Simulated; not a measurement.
## CCl: a layer's gap in an electric field

A free-standing slab of CCl, 4 atoms in a cell of 2.895 × 2.895 Å, 4.01 Å thick (chair type), built from a prototype, its stability not tested in these runs. The program: PBE+D3(BJ), PAW, 420 eV, 12×12×1 mesh. A field x is applied in the vacuum along the normal, atoms held; the gap is the least over mesh and band path.

```tsv
x (V/Å)	gap y (eV)
-0.20	1.497
0.10	1.505
0.20	1.497
0.35	?
```

Fit y = E0 + c1 x + c2 x² to the other rows, say what c1 and c2 tell, and predict the missing gap.

As many rows as coefficients, so the curve passes through them. y = 1.5077 + 0 x − 0.26667 x². The linear term is near zero, as for a layer whose two sides are alike; the quadratic term, -0.27 eV per (V/Å)², is the second-order Stark shift of the two edges, less one from the other; with three rows at these digits it is good to about 0.03. At x = 0.35 the fit asked for gives 1.475 eV. The run gave 1.468 eV, so the fit is 0.007 eV too high, small in itself but 19 % of the span of the series.

Semilocal functionals give gaps under the measured ones; changes of the gap mostly carry over better.

Run times: 4 timed runs behind this (PBE+D3(BJ) single point; inputs of 4 atoms) took 7.1 to 11 s of wall time each, on one thread (processor not recorded). The program was a development build.
